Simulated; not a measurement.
Input

```yaml
crystal:
  lattice:
    - [0.0, 2.6163835479, 2.6163835479]
    - [2.6163835479, 0.0, 2.6163835479]
    - [2.6163835479, 2.6163835479, 0.0]
  atoms:
    - { symbol: Ni, position: [0.125, 0.125, 0.125], spin: 0.839 }
    - { symbol: Ni, position: [0.875, 0.875, 0.875], spin: 0.839 }
hamiltonian:
  xc: pbe
  pseudopotentials:
    kind: paw
    paw:
      Ni: "pseudopotentials/Ni.paw"
basis:
  ecutwfc: 420
  fft_grid_basis: typed
kpoints:
  mp_grid: { grid: [17, 17, 17], shift: [0, 0, 0] }
magnetization:
  spin_polarized: true
scf:
  occupations: { method: fermi_dirac, width: 0.05 }
output:
  stress: true
```

Terminal output

```
Engine: dft, x86_64-unknown-linux-gnu
Pseudopotentials: kind: paw
Pseudopotential: Ni, paw, valence charge 18, recommended cutoff 420 eV (normal) 
Functional definition: PBE
  parameter kappa = 0.804
  parameter beta = 0.06672455060314922
  exchange = pbe_x(kappa = kappa, mu = beta*pi^2/3)
  correlation = pbe_c(beta = beta)
Crystal: 2 atoms, lattice volume = 35.821 Å³
Basis set: ecut = 420 eV, 725 PW (Γ)
Bands: 23, of which v1, the nominal top of the filled ones, is band 18 counted from 1 (17 counted from 0)
Symmetry: 48 space group operations
Space group: Fd-3m (ITA 227), of the structure as read, at distance tolerance 3.3e-5 Å
Magnetic group: BNS 227.128 (UNI 1630), of the structure as read, at distance tolerance 3.3e-5 Å
k-points: 165 of 4913
Non-local potential: Ni, projectors of the file, l = 0: 3, l = 1: 2, l = 2: 3, l = 3: 1
PAW form: soft (Blöchl's): semilocal exchange-correlation on the pseudo side does not see the compensation charge
PAW one-centre angular grid: Ni, 590 points (default); XC on 64 Gauss nodes
Initial density: superposition of atomic densities (chi_scale 0.1, normalization cell)
Starting moments: Σ|m| = 1.678 μB on 2 of 2 sites
Initial wavefunctions: pseudopotential atomic-orbital guess
Functional: x = pbe(κ = 0.804, μ = 0.2195149727645171), c = pbe(β = 0.06672455060314922)
iter 1 solved again at ethr=4.99e-4 eV; its pass at ethr=3.10e-3 eV (dr2=1.80e-1 eV) is discarded
SCF iter   1: F=—  HF=-11674.835144 eV  |F-HF|=—  |Δ(HF+E_count)|=         —  Δρ=4.31e-2 (↑4.31e-2 ↓3.76e-2)  dr2=1.81e-1  dr2_m=4.81e-1  M=2.017 μB ∫|m|=2.126 μB  β_m=0.30  ethr=4.99e-4  ⟨swp⟩=1.0  Hψ=39694  notcnv=0
Mixer restart at iter 1: flushing history
spin=Collinear: Kerker preconditioning applied to the charge; magnetization (m = ρ↑ − ρ↓) channel mixes plain (no charge-response kernel on spin).
SCF iter   2: F=—  HF=-11675.518792 eV  |F-HF|=—  |Δ(HF+E_count)|=   6.84e-1  Δρ=3.38e-2 (↑3.38e-2 ↓1.34e-2)  dr2=3.33e-1  dr2_m=1.29e-1  M=1.874 μB ∫|m|=2.010 μB  β_m=0.53  ethr=4.99e-4  ⟨swp⟩=2.0  Hψ=8637  notcnv=0
SCF iter   3: F=—  HF=-11676.607807 eV  |F-HF|=—  |Δ(HF+E_count)|=    1.09e0  Δρ=1.12e-2 (↑1.12e-2 ↓1.03e-2)  dr2=2.08e-1  dr2_m=2.27e-3  M=1.726 μB ∫|m|=1.900 μB  β_m=0.76  ethr=4.99e-4  ⟨swp⟩=3.1  Hψ=13840  notcnv=0
SCF iter   4: F=—  HF=-11677.008562 eV  |F-HF|=—  |Δ(HF+E_count)|=   4.01e-1  Δρ=3.02e-2 (↑1.91e-2 ↓3.02e-2)  dr2=6.35e-1  dr2_m=1.16e-2  M=1.592 μB ∫|m|=1.777 μB  β_m=0.62  ethr=4.99e-4  ⟨swp⟩=2.5  Hψ=14479  notcnv=0  recentre
SCF iter   5: F=—  HF=-11676.998953 eV  |F-HF|=—  |Δ(HF+E_count)|=   9.61e-3  Δρ=6.33e-3 (↑3.76e-3 ↓6.33e-3)  dr2=2.05e-2  dr2_m=8.21e-4  M=1.638 μB ∫|m|=1.835 μB  β_m=0.84  ethr=4.99e-4  ⟨swp⟩=3.1  Hψ=15156  notcnv=0
SCF iter   6: F=—  HF=-11676.997085 eV  |F-HF|=—  |Δ(HF+E_count)|=   1.87e-3  Δρ=1.54e-3 (↑1.54e-3 ↓1.47e-3)  dr2=4.34e-3  dr2_m=2.34e-4  M=1.619 μB ∫|m|=1.824 μB  β_m=0.92  ethr=5.69e-5  ⟨swp⟩=3.0  Hψ=15686  notcnv=0  defer=1
SCF iter   7: F=—  HF=-11676.997140 eV  |F-HF|=—  |Δ(HF+E_count)|=   5.44e-5  Δρ=1.77e-3 (↑4.35e-4 ↓1.77e-3)  dr2=8.20e-4  dr2_m=2.17e-4  M=1.617 μB ∫|m|=1.826 μB  β_m=0.96  ethr=1.20e-5  ⟨swp⟩=2.0  Hψ=12457  notcnv=0  defer=1
SCF iter   8: F=—  HF=-11676.997358 eV  |F-HF|=—  |Δ(HF+E_count)|=   2.18e-4  Δρ=4.05e-4 (↑8.72e-5 ↓4.05e-4)  dr2=4.29e-5  dr2_m=1.20e-5  M=1.618 μB ∫|m|=1.828 μB  β_m=0.98  ethr=2.28e-6  ⟨swp⟩=2.1  Hψ=10904  notcnv=0  defer=1
SCF iter   9: F=—  HF=-11676.997372 eV  |F-HF|=—  |Δ(HF+E_count)|=   1.44e-5  Δρ=1.90e-5 (↑1.90e-5 ↓1.86e-5)  dr2=3.49e-7  dr2_m=4.40e-9  M=1.618 μB ∫|m|=1.828 μB  β_m=0.99  ethr=1.19e-7  ⟨swp⟩=2.0  Hψ=10884  notcnv=0  defer=1
SCF iter  10: F=—  HF=-11676.997373 eV  |F-HF|=—  |Δ(HF+E_count)|=   3.14e-7  Δρ=7.91e-6 (↑4.68e-6 ↓7.91e-6)  dr2=3.31e-8  dr2_m=1.03e-9  M=1.618 μB ∫|m|=1.828 μB  β_m=0.99  ethr=9.70e-10  ⟨swp⟩=2.1  Hψ=11557  notcnv=0  defer=1
SCF iter  11: F=-11676.997373 eV  HF=-11676.997373 eV  |F-HF|=1.58e-10  |Δ(HF+E_count)|=   5.54e-9  Δρ=3.67e-7 (↑3.67e-7 ↓2.52e-7)  dr2=5.08e-11  dr2_m=1.28e-11  M=1.618 μB ∫|m|=1.828 μB  ethr=9.18e-11  ⟨swp⟩=2.1  Hψ=23641  notcnv=0
SCF 1 converged in 11 iterations: F = -11676.997373 eV  dr2 = 5.08e-11
SCF converged after 11 iterations
Magnetization: 1.6181 μB (18.8090 up, 17.1910 down)
Absolute magnetization: 1.8295 μB (∫|ρ↑−ρ↓|, with the PAW one-centre terms)
Spin contamination: 0.0251 ħ² per cell (⟨S²⟩ above its minimum at these occupations)
Per-site moments (μB) at R_I (Å): [(0.8515863517928222, 0.9346650301415871), (0.8515863517928217, 0.9346650301415871)]
Free energy (F): -11676.997373 eV
Harris-Foulkes:  -11676.997373 eV  (|F-HF|=1.58e-10)
Internal energy: -11676.964783 eV  (E = F + TS)
E sigma→0 (E₀):  -11676.981078 eV
Entropy (-TS):   -0.032590 eV (-16.295 meV/atom)
Fermi energy:    9.316866 eV
--- Per-component energies (eV) ---
  E_band       = -880.555768
  E_kinetic    = 560.853846
  E_local      = -9120.426082  (includes V_loc(G=0)·N_el)
  E_nonlocal   = 1278.852482
  E_hartree    = 3837.321857
  E_xc         = -164.914263
  E_vxc        = -212.252002  (∫ρ·V_xc dr)
  E_paw        = -3265.835880  (= ΣΔE_a)
  E_vpaw       = -1062.228986  (= ΣTr[D̂ρ^β])
  E_aug_tail   = 0.000913  (compensation charges beyond the density's cutoff)
  E_ewald      = -4802.817657
  E_smearing   = -0.032590  (= −TS)
  E_closure    = 0.000000  (closes the sum)
  Σ components = -11676.997373   (vs F -11676.997373, Δ=0.00e0)
--- Stress (GPa, compression-positive) ---
       -5.810902       0.000000       0.000000
        0.000000      -5.810902      -0.000000
        0.000000       0.000000      -5.810902
  P = ⅓ Tr σ = -5.8109 GPa (-58.109 kbar)
```

Timing: the PBE equation of state behind this (2 atoms in its input) needed 34 s of wall time on one thread (processor not recorded). The program was a development build.
